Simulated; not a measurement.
A relaxation computed with an electronic-structure code, from input to last step.

```yaml
crystal:
  lattice:
    - [5.4571036652, 0.0, 0.0]
    - [-2.7285518326, 4.7259904052, 0.0]
    - [0.0, 0.0, 9.5336948507]
  atoms:
    - { symbol: Sb, position: [0.3333333333, 0.6666666667, 0.25] }
    - { symbol: Sb, position: [0.6666666667, 0.3333333333, 0.75] }
    - { symbol: Se, position: [0.0, 0.0, 0.25] }
    - { symbol: Se, position: [0.0, 0.0, 0.75] }
    - { symbol: Se, position: [0.3333333333, 0.6666666667, 0.5833] }
    - { symbol: Se, position: [0.6666666667, 0.3333333333, 0.0833] }
    - { symbol: Se, position: [0.3333333333, 0.6666666667, 0.9167] }
    - { symbol: Se, position: [0.6666666667, 0.3333333333, 0.4167] }
basis:
  ecutwfc: 420
kpoints:
  mp_grid: { grid: [6, 6, 2] }
hamiltonian:
  xc: pbe
scf:
  occupations: { method: gaussian, width: 0.1 }
  lower_state_search: "off"
output:
  forces: true
  stress: true
  eigenvalues: true
relax:
  adjacent_minimum: "off"
  f_tol: 0.04
  max_steps: 70
  cell: { stress_tol: 0.4 }
```

```bash
dft run input.yaml --threads 1 --pin off --max-ram 2560MiB --backend cpu --events-out ev --progress --plain --runs-dir out
```

Computed with an electronic-structure code, DFT PBE, scalar-relativistic, plane waves, PAW.

Of 16 frames 10 are shown, positions in Å and forces in eV/Å; the SCF threshold varies from step to step. Steps run on the plane waves of an earlier cell, with a Pulay correction in the pressure. The basis is chosen afresh for the last frame, the zero of the energies, and at times for earlier ones too; energy and pressure step there, also at an unchanged geometry. Here that happened at step 12 (-3 meV/atom, 0.2 GPa); the frames before carry an error of that size.

```xyz
8
Lattice="5.4571 0.0000 0.0000 -2.7286 4.7260 0.0000 0.0000 0.0000 9.5337" Properties=species:S:1:pos:R:3:forces:R:3 pbc="T T T" step=1 free_energy_over_end_meV_per_atom=397.04 pressure_GPa=-8.55
Sb    0.0000    3.1507    2.3834    0.0000    0.0000    0.0000
Sb    2.7286    1.5753    7.1503    0.0000    0.0000    0.0000
Se    0.0000    0.0000    2.3834    0.0000    0.0000    0.0000
Se    0.0000    0.0000    7.1503    0.0000    0.0000    0.0000
Se    0.0000    3.1507    5.5610    0.0000    0.0000   -0.1686
Se    2.7286    1.5753    0.7942    0.0000    0.0000   -0.1686
Se    0.0000    3.1507    8.7395    0.0000    0.0000    0.1686
Se    2.7286    1.5753    3.9727    0.0000    0.0000    0.1686
8
Lattice="4.9439 0.0000 0.0000 -2.4720 4.2816 0.0000 0.0000 0.0000 8.6514" Properties=species:S:1:pos:R:3:forces:R:3 pbc="T T T" step=3 free_energy_over_end_meV_per_atom=164.98 pressure_GPa=3.57
Sb    0.0000    2.8544    2.1628    0.0000    0.0000    0.0000
Sb    2.4720    1.4272    6.4885    0.0000    0.0000    0.0000
Se    0.0000    0.0000    2.1628    0.0000    0.0000    0.0000
Se    0.0000    0.0000    6.4885    0.0000    0.0000    0.0000
Se    0.0000    2.8544    4.9280    0.0000    0.0000   -0.0842
Se    2.4720    1.4272    0.6023    0.0000    0.0000   -0.0842
Se    0.0000    2.8544    8.0491    0.0000    0.0000    0.0842
Se    2.4720    1.4272    3.7234    0.0000    0.0000    0.0842
8
Lattice="4.9429 0.0000 0.0000 -2.4714 4.2807 0.0000 0.0000 0.0000 9.0118" Properties=species:S:1:pos:R:3:forces:R:3 pbc="T T T" step=4 free_energy_over_end_meV_per_atom=129.32 pressure_GPa=0.95
Sb    0.0000    2.8538    2.2529    0.0000    0.0000    0.0000
Sb    2.4714    1.4269    6.7588    0.0000    0.0000    0.0000
Se    0.0000    0.0000    2.2529    0.0000    0.0000    0.0000
Se    0.0000    0.0000    6.7588    0.0000    0.0000    0.0000
Se    0.0000    2.8538    5.1018    0.0000    0.0000   -0.4362
Se    2.4714    1.4269    0.5959    0.0000    0.0000   -0.4362
Se    0.0000    2.8538    8.4159    0.0000    0.0000    0.4362
Se    2.4714    1.4269    3.9100    0.0000    0.0000    0.4362
8
Lattice="4.8421 0.0000 0.0000 -2.4211 4.1934 0.0000 0.0000 0.0000 9.9400" Properties=species:S:1:pos:R:3:forces:R:3 pbc="T T T" step=6 free_energy_over_end_meV_per_atom=40.44 pressure_GPa=1.26
Sb    0.0000    2.7956    2.4850    0.0000    0.0000    0.0000
Sb    2.4211    1.3978    7.4550    0.0000    0.0000    0.0000
Se    0.0000    0.0000    2.4850    0.0000    0.0000    0.0000
Se    0.0000    0.0000    7.4550    0.0000    0.0000    0.0000
Se    0.0000    2.7956    5.2786    0.0000    0.0000    0.0458
Se    2.4211    1.3978    0.3086    0.0000    0.0000    0.0458
Se    0.0000    2.7956    9.6314    0.0000    0.0000   -0.0458
Se    2.4211    1.3978    4.6614    0.0000    0.0000   -0.0458
8
Lattice="4.8173 0.0000 0.0000 -2.4087 4.1719 0.0000 0.0000 0.0000 10.8730" Properties=species:S:1:pos:R:3:forces:R:3 pbc="T T T" step=8 free_energy_over_end_meV_per_atom=9.26 pressure_GPa=0.58
Sb    0.0000    2.7813    2.7182    0.0000    0.0000    0.0000
Sb    2.4087    1.3906    8.1547    0.0000    0.0000    0.0000
Se    0.0000    0.0000    2.7182    0.0000    0.0000    0.0000
Se    0.0000    0.0000    8.1547    0.0000    0.0000    0.0000
Se    0.0000    2.7813    5.5784    0.0000    0.0000   -0.0031
Se    2.4087    1.3906    0.1419    0.0000    0.0000   -0.0031
Se    0.0000    2.7813   10.7311    0.0000    0.0000    0.0031
Se    2.4087    1.3906    5.2946    0.0000    0.0000    0.0031
8
Lattice="4.8196 0.0000 0.0000 -2.4098 4.1739 0.0000 0.0000 0.0000 11.3363" Properties=species:S:1:pos:R:3:forces:R:3 pbc="T T T" step=9 free_energy_over_end_meV_per_atom=5.73 pressure_GPa=0.33
Sb    0.0000    2.7826    2.8341    0.0000    0.0000    0.0000
Sb    2.4098    1.3913    8.5023    0.0000    0.0000    0.0000
Se    0.0000    0.0000    2.8341    0.0000    0.0000    0.0000
Se    0.0000    0.0000    8.5023    0.0000    0.0000    0.0000
Se    0.0000    2.7826    5.7147    0.0000    0.0000    0.0783
Se    2.4098    1.3913    0.0466    0.0000    0.0000    0.0783
Se    0.0000    2.7826   11.2898    0.0000    0.0000   -0.0783
Se    2.4098    1.3913    5.6216    0.0000    0.0000   -0.0783
8
Lattice="4.8247 0.0000 0.0000 -2.4123 4.1783 0.0000 0.0000 0.0000 11.3749" Properties=species:S:1:pos:R:3:forces:R:3 pbc="T T T" step=11 free_energy_over_end_meV_per_atom=5.41 pressure_GPa=0.00
Sb    0.0000    2.7855    2.8437    0.0000    0.0000    0.0000
Sb    2.4123    1.3928    8.5312    0.0000    0.0000    0.0000
Se    0.0000    0.0000    2.8437    0.0000    0.0000    0.0000
Se    0.0000    0.0000    8.5312    0.0000    0.0000    0.0000
Se    0.0000    2.7855    5.7397    0.0000    0.0000    0.0010
Se    2.4123    1.3928    0.0523    0.0000    0.0000    0.0010
Se    0.0000    2.7855   11.3226    0.0000    0.0000   -0.0010
Se    2.4123    1.3928    5.6352    0.0000    0.0000   -0.0010
8
Lattice="4.8242 0.0000 0.0000 -2.4121 4.1779 0.0000 0.0000 0.0000 11.5368" Properties=species:S:1:pos:R:3:forces:R:3 pbc="T T T" step=13 free_energy_over_end_meV_per_atom=1.39 pressure_GPa=0.10
Sb    0.0000    2.7853    2.8842    0.0000    0.0000    0.0000
Sb    2.4121    1.3926    8.6526    0.0000    0.0000    0.0000
Se    0.0000    0.0000    2.8842    0.0000    0.0000    0.0000
Se    0.0000    0.0000    8.6526    0.0000    0.0000    0.0000
Se    0.0000    2.7853    5.7933    0.0000    0.0000   -0.0329
Se    2.4121    1.3926    0.0248    0.0000    0.0000   -0.0329
Se    0.0000    2.7853   11.5120    0.0000    0.0000    0.0329
Se    2.4121    1.3926    5.7436    0.0000    0.0000    0.0329
8
Lattice="4.8207 0.0000 0.0000 -2.4104 4.1749 0.0000 0.0000 0.0000 12.0100" Properties=species:S:1:pos:R:3:forces:R:3 pbc="T T T" step=14 free_energy_over_end_meV_per_atom=1.07 pressure_GPa=-0.18
Sb    0.0000    2.7832    3.0025    0.0000    0.0000    0.0000
Sb    2.4104    1.3916    9.0075    0.0000    0.0000    0.0000
Se    0.0000    0.0000    3.0025    0.0000    0.0000    0.0000
Se    0.0000    0.0000    9.0075    0.0000    0.0000    0.0000
Se    0.0000    2.7832    5.9285    0.0000    0.0000    0.0886
Se    2.4104    1.3916   -0.0765    0.0000    0.0000    0.0886
Se    0.0000    2.7832   12.0866    0.0000    0.0000   -0.0886
Se    2.4104    1.3916    6.0815    0.0000    0.0000   -0.0886
8
Lattice="4.8190 0.0000 0.0000 -2.4095 4.1734 0.0000 0.0000 0.0000 11.7631" Properties=species:S:1:pos:R:3:forces:R:3 pbc="T T T" step=16 free_energy_over_end_meV_per_atom=0.00 pressure_GPa=0.03
Sb    0.0000    2.7823    2.9408    0.0000    0.0000    0.0000
Sb    2.4095    1.3911    8.8223    0.0000    0.0000    0.0000
Se    0.0000    0.0000    2.9408    0.0000    0.0000    0.0000
Se    0.0000    0.0000    8.8223    0.0000    0.0000    0.0000
Se    0.0000    2.7823    5.8622    0.0000    0.0000   -0.0148
Se    2.4095    1.3911   -0.0194    0.0000    0.0000   -0.0148
Se    0.0000    2.7823   11.7825    0.0000    0.0000    0.0148
Se    2.4095    1.3911    5.9009    0.0000    0.0000    0.0148
```

The start puts this composition into another compound's structure type, which needn't suit it. At the end the space group is P6_3/mmc (tolerance 0.05 Å).

The run took 7.4 min on 1 thread of Arm Neoverse N1, on a shared host, peak memory 0.59 GiB.

The k mesh is coarse.